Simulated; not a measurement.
Level of theory: DFT PBE, scalar-relativistic, plane waves, PAW. Cutoff 420 eV, Γ-centred meshes of about 0.25 Å⁻¹ or finer for metals and 0.3 Å⁻¹ for insulators (2π included), Gaussian smearing. No spin polarisation.

Structures of Hf₄Si, relaxed with PBE:

A.

```
Hf Si
1.0
     6.25103    0.00000    0.00000
     0.00000    6.25103    0.00000
     0.00000    0.00000    5.52189
Hf Si
8 2
Direct
  0.66199 0.16199 0.74760
  0.83801 0.66199 0.74760
  0.33801 0.16199 0.25240
  0.66199 0.83801 0.25240
  0.16199 0.33801 0.74760
  0.83801 0.33801 0.25240
  0.16199 0.66199 0.25240
  0.33801 0.83801 0.74760
  0.50000 0.50000 0.00000
  0.00000 0.00000 0.00000
```

B.

```
Hf Si
1.0
    -3.48034    3.48034    2.10302
     3.48034   -3.48034    2.10302
     3.48034    3.48034   -2.10302
Hf Si
4 1
Direct
  0.19926 0.38896 0.58822
  0.38896 0.80074 0.18971
  0.61104 0.19926 0.81029
  0.80074 0.61104 0.41178
  0.00000 0.00000 0.00000
```

C.

```
Hf Si
1.0
    -1.73449    1.73449    8.47619
     1.73449   -1.73449    8.47619
     1.73449    1.73449   -8.47619
Hf Si
4 1
Cartesian
  0.0000 0.0000 3.2379
  0.0000 0.0000 9.8967
  0.0000 0.0000 7.0557
  0.0000 0.0000 13.7145
  0.0000 0.0000 0.0000
```

With PBE the energies per atom relative to A are: B +72 meV, C +18 meV.

**Question.** What do the differences become with r2SCAN (500 eV) at these PBE geometries?

**Answer.** The order stays A < C < B.

| cell | group | coarse PBE screen (meV/atom, to 10) | PBE, fine mesh (meV/atom) | r2SCAN at the PBE cell (meV/atom) | r2SCAN pressure (GPa) | gap PBE (eV) | gap r2SCAN (eV) |
| --- | --- | --- | --- | --- | --- | --- | --- |
| A | P4/nbm | 0 | 0 | 0 | -1.1 | 0.00 | 0.00 |
| B | I4/m | 70 | 72 | 88 | -1.3 | 0.00 | 0.00 |
| C | I4/mmm | 10 | 18 | 34 | -1.2 | 0.00 | 0.00 |

Energies count from A, gaps are read on the mesh, and pressure is positive in compression.

For metals, differences of a few meV/atom aren't resolved. These runs have no spin–orbit coupling, which can matter for Hf. With atoms moved at random, B (by 25 meV/atom) fell into a lower structure and A came back. C had no clear such test and can be a saddle point.

Wall time of the runs, where recorded: r2SCAN single point (3 runs, 5 to 10 atoms), 18 to 35 s each on one thread; PBE cell relaxation (3 runs, 5 to 10 atoms), 63 s to 1.7 min each on one thread; PBE phonon run, 11 min on 3 threads. They ran on AMD EPYC 9R45 (Zen 5). Launch command of the longest: `dft run input.yaml --threads 3 --pin off --max-ram 7680MiB --backend cpu --events-out ev --progress --plain --runs-dir out`. The times give a sense of scale, and aren't a controlled comparison. The hosts were shared, and the program was a development build.
